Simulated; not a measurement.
**A decomposition energy, worked out: Be5ZnSe6**

Computed with DFT PBE, scalar-relativistic, plane waves, PAW. All cells share a 420 eV cutoff and Γ-centred k meshes spaced at most about 0.3 Å⁻¹ (2π included). No spin polarisation.

Formation energies are uncorrected and refer to the elements' standard structures at the same level.

Temperature and zero-point effects are left out. The reference form of Se is held partly by dispersion forces, which this level lacks.

A trial structure of Be5ZnSe6 (reached from: Be and Zn ordered on zinc blende sites; relaxed: space group P3m1 (No. 156), a = 3.724 Å, c = 18.331 Å) has a formation energy of -0.756 eV/atom. At its composition the lowest mixture among the elements and 3 reference phases computed alike (others may be missing) consists of these:

| phase | source | ΔE_f (eV/atom) |
| --- | --- | --- |
| BeSe (F-43m) | COD | -0.797 |
| ZnSe (F-43m) | Materials Project | -0.713 |

Question: Write the balanced decomposition and find its energy per atom, per formula unit and per mole of formula units.

Answer: Balancing Be, Zn and Se gives Be5ZnSe6 → 5 BeSe + ZnSe. The left side holds 12 atoms, and the products take 10/12 (BeSe) and 2/12 (ZnSe) of them. The mixture therefore lies at 10/12 × (-0.797) + 2/12 × (-0.713) = -0.783 eV/atom. The reaction energy is -0.783 − (-0.756) = -0.027 eV/atom. Times 12 atoms that is -0.324 eV per Be5ZnSe6, and times 96.485 it is -31 kJ per mole of Be5ZnSe6. Decomposition is downhill, so the trial structure is unstable against this mixture. A margin this small is within the errors of the functional.
